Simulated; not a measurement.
# Pressure against volume in ErB2

The cell was reached from a generator's guess, though it ends in a space group that the part of the Crystallography Open Database at hand lists for this formula.

Method: DFT PBE, scalar-relativistic, plane waves, PAW, and for the lanthanide a 4f-in-core norm-conserving potential. Plane waves to 770 eV, a 12×12×10 mesh through Γ for the 3-atom cell and 0.10 eV Gaussian smearing; no spin polarisation.

```cif
data_structure
_symmetry_space_group_name_H-M 'P6/mmm'
_symmetry_Int_Tables_number 191
_cell_length_a 3.2680
_cell_length_b 3.2680
_cell_length_c 3.7896
_cell_angle_alpha 90.000
_cell_angle_beta 90.000
_cell_angle_gamma 120.000
_cell_volume 35.05
loop_
_atom_site_label
_atom_site_type_symbol
_atom_site_symmetry_multiplicity
_atom_site_Wyckoff_symbol
_atom_site_fract_x
_atom_site_fract_y
_atom_site_fract_z
_atom_site_occupancy
Er1 Er 1 a 0.00000 0.00000 0.00000 1
B1 B 2 d 0.33333 0.66667 0.50000 1
```

The cell was set to several volumes, with shape and atoms relaxed at each where symmetry leaves them free. Pressure is positive in compression, and energies count from the lowest row. No row has a gap on its mesh.

| row | V (Å³/atom) | P (GPa) | ΔE (meV/atom) |
| --- | --- | --- | --- |
| 1 | 10.281 | 28.01 | 111.1 |
| 2 | 10.632 | ? | ? |
| 3 | 10.982 | 12.01 | 25.0 |
| 4 | 11.333 | 5.56 | 5.9 |
| 5 | 11.683 | -0.01 | 0.0 |
| 6 | 12.034 | -4.81 | 5.4 |
| 7 | 12.384 | -8.97 | 20.7 |
| 8 | 12.852 | -13.64 | 53.9 |

Question: Find B = −V·ΔP/ΔV from rows 4 and 6 and from rows 1 and 3, and from the two its slope B′ and its value B0 at zero pressure.

Answer: Rows 4 and 6 give −(11.333 + 12.034)/2 × (-4.81 − (5.56))/(12.034 − 11.333) = 172.8 GPa at a mean pressure of 0.38 GPa. Rows 1 and 3 give −(10.281 + 10.982)/2 × (12.01 − (28.01))/(10.982 − 10.281) = 242.7 GPa at a mean pressure of 20.01 GPa. So B′ = (242.7 − 172.8)/(20.01 − (0.38)) = 3.56 and B0 = 172.8 − 3.56 × (0.38) = 171.4 GPa. A third-order Birch–Murnaghan fit to all the energies gives B0 = 172.4 GPa and B′ = 3.9.

Question: Estimate the pressure and energy of row 2.

Answer: From row 5, V0 = 11.683 × (1 + (-0.01)/171.4) = 11.682 Å³/atom. Murnaghan's form P = (B0/B′)·[(V0/V)^B′ − 1] gives (171.4/3.56) × [(11.682/10.632)^3.56 − 1] = 19.18 GPa; the computed pressure is 19.48 GPa, so the estimate is off by -0.30 GPa. The work of compression from row 3, with the mean of the two pressures, gives ΔE = 25.0 + (19.18 + 12.01)/2 × (10.982 − 10.632)/160.2 × 1000 = 59.1 meV/atom (1 eV/Å³ = 160.2 GPa); the computed value is 59.2 meV/atom.

All volumes keep the k mesh of the relaxed cell. A later test with randomly moved atoms came back to the same energy, though modes that don't fit the test's cell weren't probed.

The lanthanide is trivalent by construction, without f bands, f moments or other valences.

Wall-clock times with 3 atoms in the input, where recorded: PBE fixed-volume relaxation (7 runs), 14 to 32 s each; PBE cell relaxation (2 runs), 9.7 to 40 s each. They ran on one thread of Arm Neoverse V2. Launch command: `dft run input.yaml --threads 1 --pin off --max-ram 2816MiB --backend cpu --events-out ev --progress --plain --runs-dir out`. This isn't a like-for-like benchmark. The hosts were shared, and the program was a development build.
